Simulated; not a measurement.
Level of theory: DFT PBE, scalar-relativistic, plane waves, PAW. All cells share a 420 eV cutoff and Γ-centred k meshes spaced at most about 0.3 Å⁻¹ (about 0.25 or finer for metals, 2π included). No spin polarisation.

These are static total energies at zero pressure.

Question: Order these relaxed structures of ScSbTe4 by energy, lowest first, with the energy over the lowest of them.
A.

```cif
data_structure
_symmetry_space_group_name_H-M 'F-43m'
_symmetry_Int_Tables_number 216
_cell_length_a 8.9002
_cell_length_b 8.9002
_cell_length_c 8.9002
_cell_angle_alpha 90.000
_cell_angle_beta 90.000
_cell_angle_gamma 90.000
_cell_volume 705.03
loop_
_atom_site_label
_atom_site_type_symbol
_atom_site_symmetry_multiplicity
_atom_site_Wyckoff_symbol
_atom_site_fract_x
_atom_site_fract_y
_atom_site_fract_z
_atom_site_occupancy
Sc1 Sc 4 c 0.25000 0.25000 0.25000 1
Sb1 Sb 4 a 0.00000 0.00000 0.00000 1
Te1 Te 16 e 0.87521 0.37521 0.12479 1
```

B.

```cif
data_structure
_symmetry_space_group_name_H-M 'P4/mmm'
_symmetry_Int_Tables_number 123
_cell_length_a 5.0721
_cell_length_b 5.0721
_cell_length_c 7.4372
_cell_angle_alpha 90.000
_cell_angle_beta 90.000
_cell_angle_gamma 90.000
_cell_volume 191.33
loop_
_atom_site_label
_atom_site_type_symbol
_atom_site_symmetry_multiplicity
_atom_site_Wyckoff_symbol
_atom_site_fract_x
_atom_site_fract_y
_atom_site_fract_z
_atom_site_occupancy
Sc1 Sc 1 d 0.50000 0.50000 0.50000 1
Sb1 Sb 1 a 0.00000 0.00000 0.00000 1
Te1 Te 4 i 0.50000 0.00000 0.73084 1
```

Answer: B (0 meV/atom), A (697 meV/atom). Forms: B P4/mmm; A F-43m. Counting Sb or Te atoms around Sc (for each partner element, those within 1.25 times its shortest distance or 1.15 times the sum of covalent radii, where it is the nearest in units of that sum or under 1.3; the shortest distance is added where it exceeds 1.18 times the sum of covalent radii): B has Sc 8; A has Sc 16 from 3.7 Å. Both come from invented guesses.

These runs have no spin–orbit coupling, which can matter for Sb and Te. Cells relaxed within their symmetry can be saddle points. Some types were kept out of the candidates beforehand, so the set may lack a known form.
